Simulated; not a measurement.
EuPd₂: settings compared

Input:

```yaml
crystal:
  lattice:
    - [-0.010022, 4.370431, -0.101246]
    - [4.2051, -0.010022, -0.161289]
    - [2.285446, 2.298159, -4.988891]
  atoms:
    - { symbol: Pd, position: [0.753357, 0.321467, 0.525199] }
    - { symbol: Pd, position: [0.228259, 0.705105, 0.526349] }
    - { symbol: Eu, position: [0.005251, 0.074506, 0.943153], spin: 6.7 }
kpoints:
  mp_grid: { grid: [5, 5, 4], shift: [0.0, 0.0, 0.5] }
magnetization:
  spin_polarized: true
scf:
  occupations: { method: gaussian, width: 0.1547 }
hamiltonian:
  pseudopotentials: { kind: paw }
  xc: r2scan
basis:
  ecutwfc: 500
output:
  forces: true
  stress: true
  eigenvalues: true
```

Run with:

```bash
dft run input.yaml --threads 1 --pin off --max-ram 2560MiB --backend cpu --events-out ev --progress --plain --runs-dir out
```

Origin of the cell: a strained cell with displaced atoms, so it need not be a known compound.

Output of this run (shortened):

```
Pseudopotentials: kind: paw
Pseudopotential: Pd, paw, valence charge 18, recommended cutoff 500 eV (meta_gga), Pd.paw
Pseudopotential: Eu, paw, valence charge 17, recommended cutoff 500 eV (meta_gga), Eu.paw
Functional definition: r2SCAN
  exchange = r2scan_x(k0 = k0, k1 = k1, a1 = a1)
  correlation = r2scan_c
Crystal: 3 atoms, lattice volume = 89.090 Å³
Basis set: ecut = 500 eV, 2247 PW (Γ), exchange–correlation on 128×128×180 points (64 copies of the dense FFT grid, shifted against one another)
Bands: 36, of which v1, the nominal top of the filled ones, is band 27 counted from 1 (26 counted from 0)
Symmetry: 1 space group operations
Space group: P1 (ITA 1), of the structure as read, at distance tolerance 4.5e-5 Å
[… 9 lines left out …]
Initial density: superposition of atomic densities (chi_scale 0.1, normalization cell)
Starting moments: Σ|m| = 6.7 μB on 1 of 3 sites
Functional: x = r2scan, c = r2scan; τ floored in thin density (d = 2e-4 eV/Å³)
SCF iter   1: F=—  HF=-22752.792822 eV  Δρ=8.05e-2  dr2=2.37e1  dr2_τ=1.61e-1  dr2_m=6.46e-1  M=6.924 μB ∫|m|=7.475 μB
SCF iter   2: F=—  HF=-22750.975913 eV  Δρ=1.59e-2  dr2=8.06e-1  dr2_τ=1.01e-1  dr2_m=1.80e-2  M=6.766 μB ∫|m|=7.163 μB  defer=88  κ⁻¹=1.0e0(r=1)
SCF iter   3: F=—  HF=-22751.281184 eV  Δρ=9.82e-3  dr2=3.86e-1  dr2_τ=3.06e-3  dr2_m=8.14e-4  M=6.781 μB ∫|m|=7.109 μB  defer=107  κ⁻¹=9.4e-3(r=2)
SCF iter   4: F=—  HF=-22751.469456 eV  Δρ=7.30e-3  dr2=1.93e-1  dr2_τ=1.42e-3  dr2_m=1.17e-3  M=6.803 μB ∫|m|=7.097 μB  defer=107  κ⁻¹=1.2e-3(r=3)
SCF iter   5: F=—  HF=-22751.673443 eV  Δρ=3.51e-3  dr2=6.67e-2  dr2_τ=5.79e-4  dr2_m=1.21e-4  M=6.845 μB ∫|m|=7.123 μB  defer=112  κ⁻¹=1.7e-4(r=4)
[… 11 lines left out …]
SCF iter  17: F=—  HF=-22751.725252 eV  Δρ=1.17e-5  dr2=2.31e-7  dr2_τ=1.26e-9  dr2_m=1.40e-8  M=6.892 μB ∫|m|=7.164 μB  defer=301  κ⁻¹=3.2e-5(r=8)
SCF iter  18: F=—  HF=-22751.725252 eV  Δρ=7.84e-6  dr2=1.07e-7  dr2_τ=7.13e-10  dr2_m=3.67e-9  M=6.892 μB ∫|m|=7.164 μB  defer=301  κ⁻¹=5.7e-5(r=8)
SCF iter  19: F=—  HF=-22751.725252 eV  Δρ=4.28e-6  dr2=3.44e-8  dr2_τ=3.97e-10  dr2_m=1.28e-9  M=6.892 μB ∫|m|=7.164 μB  defer=301  κ⁻¹=2.4e-5(r=8)
SCF iter  20: F=—  HF=-22751.725253 eV  Δρ=3.75e-6  dr2=1.59e-8  dr2_τ=1.52e-10  dr2_m=1.21e-9  M=6.892 μB ∫|m|=7.164 μB  defer=301  κ⁻¹=4.0e-5(r=8)
SCF iter  21: F=-22751.725253 eV  HF=-22751.725253 eV  Δρ=7.69e-6  dr2=5.40e-8  dr2_τ=1.18e-10  dr2_m=1.12e-8  M=6.892 μB ∫|m|=7.164 μB
SCF 1 converged in 21 iterations: F = -22751.725253 eV  dr2 = 5.40e-8
this state was not tested for a lower state beside it, because the mixer in use, unlike msr1, does not test its closes by its own steps (another_mixer; see scf.mixing.algorithm and scf.lower_state_search)
SCF converged after 21 iterations
Magnetization: 6.8920 μB (29.9460 up, 23.0540 down)
Absolute magnetization: 7.1642 μB (∫|ρ↑−ρ↓|, with the PAW one-centre terms)
Spin contamination: 0.0434 ħ² per cell (⟨S²⟩ above its minimum at these occupations)
Per-site moments (μB) at R_I (Å): [(-0.056639, 1.084480), (-0.064458, 1.067893), (6.658508, 1.067893)]
Free energy (F): -22751.725253 eV
Harris-Foulkes:  -22751.725253 eV  (|F-HF|=1.62e-8)
Internal energy: -22751.684501 eV  (E = F + TS)
E sigma→0 (E₀):  -22751.704877 eV
Entropy (-TS):   -0.040752 eV (-13.584 meV/atom)
Fermi energy:    9.756531 eV
--- Per-component energies (eV) ---
  E_band       = -689.276703
  E_kinetic    = 1384.256702
  E_local      = -8053.957720  (includes V_loc(G=0)·N_el)
  E_nonlocal   = 907.769777
  E_hartree    = 3315.817002
  E_xc         = -488.719686
  E_vxc        = -687.785755  (∫ρ·V_xc dr)
  E_paw        = -13953.136754  (= ΣΔE_a)
  E_vpaw       = -919.480809  (= ΣTr[D̂ρ^β])
  E_aug_tail   = 0.000216  (compensation charges beyond the density's cutoff)
  E_vtau       = 48.281037  (kinetic-family band-sum trace: ∫τ·v_τ [+ j·A + Jᵃ·Aᵃ] dr)
  E_ewald      = -5863.090609
  E_core_change = -0.623430  (= ΣΔE_core)
[… 2 lines left out …]
  Σ components = -22751.725253   (vs F -22751.725253, Δ=0.00e0)
--- Forces (eV/Å), atoms counted from 1 ---
  atom   1  Pd    -0.442613    -0.496689     0.373245
  atom   2  Pd     1.145527     0.362728     0.664846
  atom   3  Eu    -0.702875     0.133973    -1.038021
  max |Σ_I F_I| component: 6.91e-5 eV/Å
--- Stress (GPa, compression-positive) ---
       -6.507857       1.366996       2.766908
        1.367011      -6.130392      -0.271969
        2.767141      -0.271988      -4.230083
  P = ⅓ Tr σ = -5.6228 GPa (-56.228 kbar)
```

The same input was run again with these changes:

1. `hamiltonian.dispersion` default → d4; `hamiltonian.xc` r2scan → revpbe
2. `hamiltonian.xc` r2scan → revpbe; `scf.occupations.width` 0.1547 → default; `scf.occupations.method` gaussian → tetrahedron
3. `scf.initial_density.chi_scale` default → 0.1; `scf.occupations.method` gaussian → fermi_dirac; `scf.occupations.width` 0.1547 → 0.025
4. `kpoints.mp_grid.grid` [5, 5, 4] → [8, 8, 6]; `hamiltonian.hubbard` default → { sites: [{ species: Pd, l: d, u_eff: 2.0 }], double_counting: fll }; `basis.ecutwfc` 500 → "550 eV"

```json
{"run": "base", "end": "converged", "SCF iterations": "21", "P (GPa)": "-5.62", "max force component (eV/Å)": "1.146", "moment (μB)": "6.89", "ΔE(σ→0) (meV/atom)": "0"}
{"run": "1", "end": "converged", "SCF iterations": "15", "P (GPa)": "5.59", "max force component (eV/Å)": "2.467", "moment (μB)": "6.84", "ΔE(σ→0) (meV/atom)": "–"}
{"run": "2", "end": "converged", "SCF iterations": "29", "P (GPa)": "-2.79", "max force component (eV/Å)": "1.326", "moment (μB)": "6.88", "ΔE(σ→0) (meV/atom)": "–"}
{"run": "3", "end": "converged", "SCF iterations": "20", "P (GPa)": "-5.60", "max force component (eV/Å)": "1.147", "moment (μB)": "6.92", "ΔE(σ→0) (meV/atom)": "1.23"}
{"run": "4", "end": "converged", "SCF iterations": "20", "P (GPa)": "-4.54", "max force component (eV/Å)": "1.326", "moment (μB)": "6.95", "ΔE(σ→0) (meV/atom)": "–"}
```

Energies are compared only where functional, datasets, charge and starting cell are the same.

Caveats of the base run: f shells without a U or exact exchange are poorly placed; no spin-orbit coupling, though heavy elements are present; one start, so the magnetic state may not be the lowest; the k mesh is coarse if the cell is a metal; wide smearing.

Run 1: forces of this functional can be a tenth off on datasets made under PBE.
Run 2: forces and stress under tetrahedra may miss the slope of the energy; forces of this functional can be a tenth off on datasets made under PBE.

The base run ran for 2.3 min on 1 thread of Arm Neoverse V2 (shared host), peak memory 0.7 GiB, from the program's own first density.
